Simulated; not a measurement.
# SrCoO3: the cost of one run

Program: an electronic-structure code through its Python package. Level of theory: DFT LDA, plane waves, PAW. These are calculated values, not measurements.

## 1. Starting point

Symmetry: Pm-3m, No. 221, cubic system. Conventional cell: a = 3.829 Å, b = 3.829 Å, c = 3.829 Å, α = 90.00°, β = 90.00°, γ = 90.00°. Around Sr (site symmetry m-3m) lie 12 O at 2.71 Å. Co (site symmetry m-3m) has 6 O at 1.91 Å in its first shell of neighbours. O (site symmetry 4/mmm) is surrounded by 2 Co at 1.91 Å and 4 Sr at 2.71 Å.

The script reads srcoo3.cif:

```cif
data_SrCoO3
_cell_length_a 3.828900
_cell_length_b 3.828900
_cell_length_c 3.828900
_cell_angle_alpha 90.00000
_cell_angle_beta 90.00000
_cell_angle_gamma 90.00000
_symmetry_space_group_name_H-M 'P 1'
_symmetry_Int_Tables_number 1
loop_
_symmetry_equiv_pos_as_xyz
'x, y, z'
loop_
_atom_site_label
_atom_site_type_symbol
_atom_site_fract_x
_atom_site_fract_y
_atom_site_fract_z
Sr1 Sr    0.000000    0.000000    0.000000
Co2 Co    0.500000    0.500000    0.500000
O3 O    0.500000    0.500000    0.000000
O4 O    0.000000    0.500000    0.500000
O5 O    0.500000    0.000000    0.500000
```

## 2. Script

Input file fsm_srcoo3.py:

```python
"""Energy of SrCoO3 against a locked total moment."""

import dft as az
from ase.io import read
import pandas as pd

atoms = read("srcoo3.cif")
system = az.Crystal.from_ase(atoms)

setup = (
    system.calculation()
    .functional("LDA")
    .basis(380)
    .kpoints(9, center="monkhorst-pack")
    .occupations("gaussian")
    .scf(max_iterations=100, lower_state_search="off")
)
# a hard lock holds the total moment, with one Fermi level a spin
rows = []
for total in [0.0, 0.5, 1.0, 1.5, 2.0, 2.5, 3.0]:
    rep = setup.spin("collinear", total=total, lock="hard").run().report
    up, down = rep["spin_fermi_energies_ev"]
    rows.append((total, rep["free_energy_ev"], up - down, rep["absolute_magnetization_mub"]))
reference = rows[0][1]
rows = [(m, 1000 * (e - reference), split, size) for m, e, split, size in rows]
print(pd.DataFrame(rows, columns=["total muB", "F - F(0) meV", "EF up - down eV", "absolute muB"]).round(4).to_string(index=False))
best = min(rows, key=lambda row: row[1])
print(f"lowest at {best[0]} muB per cell, {best[1]:.1f} meV against the first point")
```

## 3. What the engine is handed

The engine receives this input (first run):

```yaml
crystal:
  lattice:
    - [3.8289, 0.0, 0.0]
    - [0.0, 3.8289, 0.0]
    - [0.0, 0.0, 3.8289]
  atoms:
    - { symbol: Sr, position: [0.0, 0.0, 0.0] }
    - { symbol: Co, position: [0.5, 0.5, 0.5] }
    - { symbol: O, position: [0.5, 0.5, 0.0] }
    - { symbol: O, position: [0.0, 0.5, 0.5] }
    - { symbol: O, position: [0.5, 0.0, 0.5] }
basis:
  ecutwfc: 380.0
kpoints:
  mp_grid:
    grid: [9, 9, 9]
    shift: [0.0, 0.0, 0.0]
hamiltonian:
  xc: lda
magnetization:
  spin_polarized: true
  initial_magnetization: 0.0
  spin_locking:
    lock_magnetization: hard
scf:
  max_iter: 100
  lower_state_search: "off"
  occupations:
    method: gaussian
```

## 4. Launch

Command:

```
$ python fsm_srcoo3.py
```

**Question.** How long does this script take on 1 thread of Arm Neoverse V1, shared host, and how much memory does it need?

About 68 s, with a peak of 0.49 GiB.
